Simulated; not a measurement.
This KH structure is the end of a relaxation. The cell was found from a structure generator's guess, not taken from experiment.

Computed with an electronic-structure code, DFT PBE, scalar-relativistic, plane waves, PAW. Cutoff 420 eV, Γ-centred mesh, Gaussian smearing, no spin polarisation.

```yaml
crystal:
  lattice:
    - [5.71426, 0.00000, 0.00000]
    - [0.00000, 4.02455, 0.00000]
    - [-2.85276, 0.00000, 6.48865]
  atoms:
    - { symbol: K, position: [0.45846, 0.50000, 0.46403] }
    - { symbol: K, position: [0.09271, 0.50000, 0.83906] }
    - { symbol: K, position: [0.74294, 0.00000, 0.12726] }
    - { symbol: H, position: [0.59247, 0.50000, 0.86991] }
    - { symbol: H, position: [0.86719, 0.00000, 0.53955] }
    - { symbol: H, position: [0.24622, 0.00000, 0.16019] }
```

Formation energies are uncorrected and refer to the elements' standard structures at the same level (H₂ as a molecule).

(1) What space group does it have?

(2) What is its formation energy per atom?

(3) Is it a metal?

Results:

(1) Pm (No. 6). Conventional cell: a = 5.714 Å, b = 4.025 Å, c = 7.088 Å, β = 113.7°. K on its first site has 1 H at 2.66 Å and 4 H at 2.84–2.96 Å; around K on its second site lie 6 H at 2.77–2.95 Å; K on its third site is surrounded by 5 H at 2.62–2.94 Å; around H on its first site lie 4 K at 2.62–2.77 Å and 1 K at 2.95 Å; 2 more sites not described.

(2) −0.147 eV/atom. A negative formation energy is needed for stability but isn't enough: competing phases decide.

(3) No, the gap on the 6×6×4 mesh is 3.20 eV.

The last run used a 6×6×4 mesh (in the run's order of axes) for its 6-atom cell and Gaussian smearing of 0.02 eV. Kohn–Sham gaps at this level usually fall short of measured ones. With hydrogen, zero-point motion can shift formation energies by some tens of meV/atom. A structure relaxed within its symmetry needn't be a true minimum.

Wall time of the runs with 6 atoms in the input, where recorded: PBE single point, 3 s; PBE cell relaxation, 11 s. They ran on 4 threads of Arm Neoverse V1. Launch command: `dft run input.yaml --threads 4 --pin off --max-ram 8192MiB --backend cpu --events-out ev --progress --plain --runs-dir out`. The times give a sense of scale, and aren't a controlled comparison. The hosts were shared with other jobs. The program was a development build.
